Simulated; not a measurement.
Computed with an electronic-structure code, DFT PBE, scalar-relativistic, plane waves, PAW. Settings: cutoff 420 eV, Γ-centred meshes spaced at most about 0.3 Å⁻¹, and about 0.25 Å⁻¹ or finer for metals (2π included), Gaussian smearing. No spin polarisation.

Each guess is relaxed in cell and atoms at zero pressure, on a coarse mesh first where it starts far from rest and then on a converged one. The steps can't lower the symmetry of the start, but it can rise. Energies are static (0 K, no zero-point motion).

Two unrelaxed guesses for ZnCd2Te2S:

A.

```cif
data_structure
_symmetry_space_group_name_H-M 'Pmm2'
_symmetry_Int_Tables_number 25
_cell_length_a 4.5140
_cell_length_b 4.5812
_cell_length_c 7.9343
_cell_angle_alpha 90.000
_cell_angle_beta 90.000
_cell_angle_gamma 90.000
_cell_volume 164.08
loop_
_atom_site_label
_atom_site_type_symbol
_atom_site_symmetry_multiplicity
_atom_site_Wyckoff_symbol
_atom_site_fract_x
_atom_site_fract_y
_atom_site_fract_z
_atom_site_occupancy
Zn1 Zn 1 d 0.50000 0.50000 0.16486 1
Cd1 Cd 1 d 0.50000 0.50000 0.82720 1
Cd2 Cd 1 c 0.50000 0.00000 0.34017 1
Te1 Te 1 a 0.00000 0.00000 0.99661 1
Te2 Te 1 b 0.00000 0.50000 0.50345 1
S1 S 1 c 0.50000 0.00000 0.66771 1
```

B.

```cif
data_structure
_symmetry_space_group_name_H-M 'P4/mmm'
_symmetry_Int_Tables_number 123
_cell_length_a 6.6178
_cell_length_b 6.6178
_cell_length_c 4.0703
_cell_angle_alpha 90.000
_cell_angle_beta 90.000
_cell_angle_gamma 90.000
_cell_volume 178.26
loop_
_atom_site_label
_atom_site_type_symbol
_atom_site_symmetry_multiplicity
_atom_site_Wyckoff_symbol
_atom_site_fract_x
_atom_site_fract_y
_atom_site_fract_z
_atom_site_occupancy
Zn1 Zn 1 c 0.50000 0.50000 0.00000 1
Cd1 Cd 2 e 0.00000 0.50000 0.50000 1
Te1 Te 1 d 0.50000 0.50000 0.50000 1
Te2 Te 1 b 0.00000 0.00000 0.50000 1
S1 S 1 a 0.00000 0.00000 0.00000 1
```

Task: Where do they end, and which end is lower?

Result: A ends lower, by 258 meV/atom. A: Pmm2 at 27.3 Å³/atom → Pmm2 at 27.0 Å³/atom; B: P4/mmm at 29.7 Å³/atom → P4/mmm at 32.3 Å³/atom. Counting S or Te atoms around Cd and Zn (for each partner element, those within 1.25 times its shortest distance or 1.15 times the sum of covalent radii, where it is the nearest in units of that sum or under 1.3; a plus sign parts groups by distance over the sum of covalent radii; a slash parts the counts of unlike sites), the end of A has Zn 6, Cd 5/2+4 and the end of B has Zn 2, Cd 4. End of A. Conventional cell: a = 3.819 Å, b = 4.073 Å, c = 10.430 Å. Zn is surrounded by 6 Te at 2.97–3.00 Å and 1 Cd at 3.06 Å; Cd on its first site has 2 S at 2.48 Å, 1 Zn at 3.06 Å and 4 Te at 3.41 Å; around Te on its first site lie 4 Zn at 3.00 Å and 4 Cd at 3.41 Å; S is surrounded by 3 Cd at 2.46–2.48 Å; 2 more sites not described. End of B. Conventional cell: a = 5.963 Å, c = 5.451 Å. Zn is surrounded by 2 Te at 2.73 Å; around Cd lie 4 Te at 2.98 Å; Te on its first site is surrounded by 2 Zn at 2.73 Å and 4 Cd at 2.98 Å; around S lie 2 Te at 2.73 Å; 1 more site not described.

Ends held by symmetry can be saddle points. Spin–orbit coupling, which can matter for Te, is left out.
